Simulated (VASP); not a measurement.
# Generalised stacking fault: elements with space group P6₃/mmc

PBE, constrained relaxations along a path, VASP 6.6.1. Path: generalised stacking fault, a/3<10-10> on (0001); Layers in the cell: 8.

| System | Unstable fault energy (mJ/m²) | Energy at the end of the slip (mJ/m²) |
|---|---|---|
| Li | 26 | 8 |
| Be | 816 | 526 |
| Mg | 93 | 36 |
| Sc | 205 | 145 |
| Fe | 784 | 513 |
| Rb | 6 | -1 |
| Y | 171 | 73 |

Limits: the faults repeat once a cell, and the in-plane lattice is that of the given cell.

## Input for Be

INCAR:
```
ALGO = Normal
EDIFF = 1E-6
EDIFFG = -0.02
ENCUT = 300
IBRION = 2
ISIF = 2
ISMEAR = 1
ISYM = 2
KPAR = 8
LASPH = True
LCHARG = False
LREAL = False
LWAVE = False
NELM = 100
NSW = 100
POTIM = 0.5
PREC = Normal
SIGMA = 0.2
```

KPOINTS:
```
k-points
0
Gamma
  22 22 3
```

POSCAR.step1:
```
Be
1.0
    2.2853000000      0.0000000000      0.0000000000
    1.1426500000      1.9791278553      0.0000000000
    0.0000000000      0.0000000000     14.3368000000
Be
8
Selective dynamics
Direct
   -0.3333333333      0.6666666667      0.0000000000  F F T
    0.0000000000      0.0000000000      0.1250000000  F F T
   -0.3333333333      0.6666666667      0.2500000000  F F T
    0.0000000000      0.0000000000      0.3750000000  F F T
   -0.3333333333      0.6666666667      0.5000000000  F F T
    0.0000000000      0.0000000000      0.6250000000  F F T
   -0.3333333333      0.6666666667      0.7500000000  F F T
    0.0000000000      0.0000000000      0.8750000000  F F T
```

POSCAR.step2:
```
Be
1.0
    2.2853000000      0.0000000000      0.0000000000
    1.1426500000      1.9791278553      0.0000000000
   -0.2285300000     -0.1319418570     14.3368000000
Be
8
Selective dynamics
Direct
   -0.3333333333      0.6666666667      0.0000000000  F F T
    0.0083333333      0.0083333333      0.1250000000  F F T
   -0.3166666667      0.6833333333      0.2500000000  F F T
    0.0250000000      0.0250000000      0.3750000000  F F T
   -0.3000000000      0.7000000000      0.5000000000  F F T
    0.0416666667      0.0416666667      0.6250000000  F F T
   -0.2833333333      0.7166666667      0.7500000000  F F T
    0.0583333333      0.0583333333      0.8750000000  F F T
```

POSCAR.step3:
```
Be
1.0
    2.2853000000      0.0000000000      0.0000000000
    1.1426500000      1.9791278553      0.0000000000
   -0.4570600000     -0.2638837140     14.3368000000
Be
8
Selective dynamics
Direct
   -0.3333333333      0.6666666667      0.0000000000  F F T
    0.0166666667      0.0166666667      0.1250000000  F F T
   -0.3000000000      0.7000000000      0.2500000000  F F T
    0.0500000000      0.0500000000      0.3750000000  F F T
   -0.2666666667      0.7333333333      0.5000000000  F F T
    0.0833333333      0.0833333333      0.6250000000  F F T
   -0.2333333333      0.7666666667      0.7500000000  F F T
    0.1166666667      0.1166666667      0.8750000000  F F T
```

POSCAR.step4:
```
Be
1.0
    2.2853000000      0.0000000000      0.0000000000
    1.1426500000      1.9791278553      0.0000000000
   -0.5713250000     -0.3298546425     14.3368000000
Be
8
Selective dynamics
Direct
   -0.3333333333      0.6666666667      0.0000000000  F F T
    0.0208333333      0.0208333333      0.1250000000  F F T
   -0.2916666667      0.7083333333      0.2500000000  F F T
    0.0625000000      0.0625000000      0.3750000000  F F T
   -0.2500000000      0.7500000000      0.5000000000  F F T
    0.1041666667      0.1041666667      0.6250000000  F F T
   -0.2083333333      0.7916666667      0.7500000000  F F T
    0.1458333333      0.1458333333      0.8750000000  F F T
```

POSCAR.step5:
```
Be
1.0
    2.2853000000      0.0000000000      0.0000000000
    1.1426500000      1.9791278553      0.0000000000
   -0.6855900000     -0.3958255711     14.3368000000
Be
8
Selective dynamics
Direct
   -0.3333333333      0.6666666667      0.0000000000  F F T
    0.0250000000      0.0250000000      0.1250000000  F F T
   -0.2833333333      0.7166666667      0.2500000000  F F T
    0.0750000000      0.0750000000      0.3750000000  F F T
   -0.2333333333      0.7666666667      0.5000000000  F F T
    0.1250000000      0.1250000000      0.6250000000  F F T
   -0.1833333333      0.8166666667      0.7500000000  F F T
    0.1750000000      0.1750000000      0.8750000000  F F T
```

POSCAR.step6:
```
Be
1.0
    2.2853000000      0.0000000000      0.0000000000
    1.1426500000      1.9791278553      0.0000000000
   -0.9141200000     -0.5277674281     14.3368000000
Be
8
Selective dynamics
Direct
   -0.3333333333      0.6666666667      0.0000000000  F F T
    0.0333333333      0.0333333333      0.1250000000  F F T
   -0.2666666667      0.7333333333      0.2500000000  F F T
    0.1000000000      0.1000000000      0.3750000000  F F T
   -0.2000000000      0.8000000000      0.5000000000  F F T
    0.1666666667      0.1666666667      0.6250000000  F F T
   -0.1333333333      0.8666666667      0.7500000000  F F T
    0.2333333333      0.2333333333      0.8750000000  F F T
```

POSCAR.step7:
```
Be
1.0
    2.2853000000      0.0000000000      0.0000000000
    1.1426500000      1.9791278553      0.0000000000
   -1.1426500000     -0.6597092851     14.3368000000
Be
8
Selective dynamics
Direct
   -0.3333333333      0.6666666667      0.0000000000  F F T
    0.0416666667      0.0416666667      0.1250000000  F F T
   -0.2500000000      0.7500000000      0.2500000000  F F T
    0.1250000000      0.1250000000      0.3750000000  F F T
   -0.1666666667      0.8333333333      0.5000000000  F F T
    0.2083333333      0.2083333333      0.6250000000  F F T
   -0.0833333333      0.9166666667      0.7500000000  F F T
    0.2916666667      0.2916666667      0.8750000000  F F T
```

Commands (each step's output is kept before the next begins):
```
cat potpaw_PBE.64/Be/POTCAR > POTCAR
# POSCAR: c tilted by 0 of a/3<10-10> on (0001)
cp POSCAR.step1 POSCAR
mpirun -np 8 vasp_std > vasp.out
# POSCAR: c tilted by 0.2 of a/3<10-10> on (0001)
cp POSCAR.step2 POSCAR
mpirun -np 8 vasp_std > vasp.out
# POSCAR: c tilted by 0.4 of a/3<10-10> on (0001)
cp POSCAR.step3 POSCAR
mpirun -np 8 vasp_std > vasp.out
# POSCAR: c tilted by 0.5 of a/3<10-10> on (0001)
cp POSCAR.step4 POSCAR
mpirun -np 8 vasp_std > vasp.out
# POSCAR: c tilted by 0.6 of a/3<10-10> on (0001)
cp POSCAR.step5 POSCAR
mpirun -np 8 vasp_std > vasp.out
# POSCAR: c tilted by 0.8 of a/3<10-10> on (0001)
cp POSCAR.step6 POSCAR
mpirun -np 8 vasp_std > vasp.out
# POSCAR: c tilted by 1 of a/3<10-10> on (0001)
cp POSCAR.step7 POSCAR
mpirun -np 8 vasp_std > vasp.out
```

Cost: 7 timed runs behind this (inputs of 8 atoms) took 2.5 to 82 min of wall time each (median 5.9 min), on 8 MPI ranks of various Intel Xeon processors. The hosts were shared, so the times are rough.
